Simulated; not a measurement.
All numbers below come from an electronic-structure code, DFT PBE, scalar-relativistic, plane waves, PAW. All cells share a 420 eV cutoff and Γ-centred k meshes spaced at most about 0.3 Å⁻¹ (about 0.25 or finer for metals, 2π included). No spin polarisation in the final relaxations.

These are static total energies at zero pressure.

Two relaxed structures of LuBr3:

A.

```yaml
crystal:
  lattice:
    - [4.68433, 0.00000, 0.00000]
    - [0.00000, 4.68433, 0.00000]
    - [0.00000, 0.00000, 4.68433]
  atoms:
    - { symbol: Lu, position: [0.00000, 0.00000, 0.00000] }
    - { symbol: Br, position: [0.00000, 0.50000, 0.50000] }
    - { symbol: Br, position: [0.50000, 0.00000, 0.50000] }
    - { symbol: Br, position: [0.50000, 0.50000, 0.00000] }
```

B.

```yaml
crystal:
  lattice:
    - [0.00000, 3.66382, 3.66382]
    - [3.66382, 0.00000, 3.66382]
    - [3.66382, 3.66382, 0.00000]
  atoms:
    - { symbol: Lu, position: [0.00000, 0.00000, 0.00000] }
    - { symbol: Br, position: [0.50000, 0.50000, 0.50000] }
    - { symbol: Br, position: [0.25000, 0.25000, 0.25000] }
    - { symbol: Br, position: [0.75000, 0.75000, 0.75000] }
```

Question: Which would you expect to be lower, and how large is the difference?

Answer: B is lower, by 232 meV/atom. A has space group Pm-3m (No. 221), 25.7 Å³/atom and no gap on its mesh; B has the BiF3 (D0_3) type, space group Fm-3m (No. 225), 24.6 Å³/atom and a gap of 1.79 eV. Counting Br atoms around Lu (those within 1.25 times the shortest such distance or 1.15 times the sum of covalent radii, 1.27 where that leaves under three; a plus sign parts nearer from farther groups), A has Lu 12 and B has Lu 8+6. The denser one is the lower, and pressure would at first widen the difference. Both come from invented guesses.

Kohn–Sham gaps at this level usually fall short of measured ones. The zero gap of Pm-3m may come from the functional, which often closes small gaps. Cells relaxed within their symmetry can be saddle points.

Of two of the runs behind this (PBE cell relaxation; inputs of 4 atoms), the shorter took 27 s of wall time and the longer 53 s, on one thread of Intel Xeon at 2.5 GHz (Skylake/Cascade Lake). Launch command: `dft run input.yaml --threads 1 --pin off --max-ram 2560MiB --backend cpu --events-out ev --progress --plain --runs-dir out`. The hosts were shared, and the program was a development build.
